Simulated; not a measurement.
The calculation used DFT PBE, scalar-relativistic, plane waves, PAW. Plane waves to 420 eV, a 6×6×1 mesh through Γ for the 5-atom cell and 0.02 eV Gaussian smearing; no spin polarisation.

Energies over the elements count from the elements' standard structures at the same level, with no fitted energy shifts.

Task: Find a candidate two-dimensional semiconductor made of Sc and Te, with a gap near 0.6 eV, a formation energy near −1.18 eV/atom and about 3.0 Å² per atom, in a cell of 5 atoms.

Result: Sc₂Te₃, layer group p-3m1 (No. 72). Only a and b repeat, and vacuum parts the sheet from its images along c. Sc at height 1.53 Å has 6 Te at 2.84–3.07 Å; Te at height 0.00 Å has 3 Sc at 2.84 Å; Te at height 3.45 Å has 6 Sc at 3.07 Å.

```cif
data_structure
_symmetry_space_group_name_H-M 'P 1'
_symmetry_Int_Tables_number 1
_cell_length_a 4.1508
_cell_length_b 4.1508
_cell_length_c 39.1569
_cell_angle_alpha 90.000
_cell_angle_beta 90.000
_cell_angle_gamma 120.000
_cell_volume 584.25
loop_
_atom_site_label
_atom_site_type_symbol
_atom_site_fract_x
_atom_site_fract_y
_atom_site_fract_z
_atom_site_occupancy
Sc1 Sc 0.33333 0.66667 0.23205 1
Sc2 Sc 0.66667 0.33333 0.32979 1
Te1 Te 0.66667 0.33333 0.19292 1
Te2 Te 0.00000 0.00000 0.28092 1
Te3 Te 0.33333 0.66667 0.36892 1
```

| Quantity | Value |
| --- | --- |
| Area per atom | 2.98 Å² |
| Thickness between the outermost nuclei | 6.89 Å |
| Formation energy | −1.177 eV/atom |
| Gap on the 6×6×1 mesh of the 5-atom cell | 0.61 eV |

The cell was found from a structure generator's guess, not taken from experiment. Other answers may fit too; this one was computed.

Spin–orbit coupling, which can matter for Te, is left out. Kohn–Sham gaps at this level usually fall short of measured ones. The missing spin–orbit coupling can work the other way here. The reference form of Te is held partly by dispersion forces, which this level lacks. Symmetry constrained the relaxation, so the result can be a saddle point.

Wall time of the runs with 5 atoms in the input, where recorded: PBE single point, 33 s; PBE cell relaxation (2 runs), 1.9 to 3.9 min each. They ran on one thread of Intel Xeon at 2.5 GHz (Skylake/Cascade Lake). Launch command: `dft run input.yaml --threads 1 --pin off --max-ram 2560MiB --backend cpu --events-out ev --progress --plain --runs-dir out`. Each time covers all that its run computed. The hosts were shared, so the times are rough. The program was a development build.
